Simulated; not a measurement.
All numbers below come from an electronic-structure code, DFT PBE, scalar-relativistic, plane waves, PAW. All cells share a 420 eV cutoff and Γ-centred k meshes spaced about 0.3 Å⁻¹ or finer (0.25 for metals, 2π included). No spin polarisation.

All energies are static (0 K, no zero-point motion).

Two relaxed structures of Hf5H2:

1.

```yaml
crystal:
  lattice:
    - [3.23299, 0.00000, 0.00000]
    - [-1.61650, 2.79985, 0.00000]
    - [0.00000, 0.00000, 13.16727]
  atoms:
    - { symbol: Hf, position: [0.00000, 0.00000, 0.00000] }
    - { symbol: Hf, position: [0.66667, 0.33333, 0.78835] }
    - { symbol: Hf, position: [0.33333, 0.66667, 0.21165] }
    - { symbol: Hf, position: [0.66667, 0.33333, 0.40132] }
    - { symbol: Hf, position: [0.33333, 0.66667, 0.59867] }
    - { symbol: H, position: [0.00000, 0.00000, 0.15150] }
    - { symbol: H, position: [0.00000, 0.00000, 0.84850] }
```

2.

```yaml
crystal:
  lattice:
    - [-1.59367, 1.59367, 11.62260]
    - [1.59367, -1.59367, 11.62260]
    - [1.59367, 1.59367, -11.62260]
  atoms:
    - { symbol: Hf, position: [0.19141, 0.19141, 0.00000] }
    - { symbol: Hf, position: [0.80859, 0.80859, 0.00000] }
    - { symbol: Hf, position: [0.00000, 0.00000, 0.00000] }
    - { symbol: Hf, position: [0.40336, 0.40336, 0.00000] }
    - { symbol: Hf, position: [0.59664, 0.59664, 0.00000] }
    - { symbol: H, position: [0.75000, 0.25000, 0.50000] }
    - { symbol: H, position: [0.25000, 0.75000, 0.50000] }
```

Question: Which form is favoured at zero pressure, and by what margin per atom?

Answer: They are level within the accuracy (6 meV/atom apart, with cell 1 the lower in these runs). Cell 1 has space group P-3m1 (No. 164), 17.0 Å³/atom and no gap on its mesh; cell 2 has space group I4/mmm (No. 139), 16.9 Å³/atom and no gap. In cell 1, around Hf on a site of symmetry -3m lie 2 H at 1.99 Å and 12 Hf at 3.23–3.35 Å; Hf on a site of symmetry 3m is surrounded by 3 H at 2.03 Å and 12 Hf at 3.12–3.35 Å; H has 4 Hf at 1.99–2.03 Å, 6 H at 3.23 Å and 12 Hf at 3.78–3.82 Å; 1 more site not described. In cell 2, Hf on a site of symmetry 4mm is surrounded by 4 H at 2.10 Å, 8 Hf at 3.15–3.19 Å and 4 Hf at 3.54 Å; Hf on a site of symmetry 4/mmm has 12 Hf at 3.18–3.19 Å; H has 4 Hf at 2.10 Å and 4 H at 2.25 Å; 1 more site not described. Both come from trial cells of a structure search.

The k mesh leaves some 4 meV/atom of noise in the energy of each metallic cell. Spin–orbit coupling, which can matter for Hf, is left out. With hydrogen, zero-point motion can shift such differences by 10 meV/atom or more. With atoms moved at random, cell 1 came back. Cell 2 had no clear such test and can be a saddle point.

Cost: one of the runs behind this, the PBE phonon run, took 8 min of wall time on 3 threads of Intel Xeon 6975P-C (Granite Rapids), with a peak memory of 4.4 GiB. The command was `dft run input.yaml --threads 3 --pin off --max-ram 7680MiB --backend cpu --events-out ev --progress --plain --runs-dir out`. The host was shared, and the program was a development build.
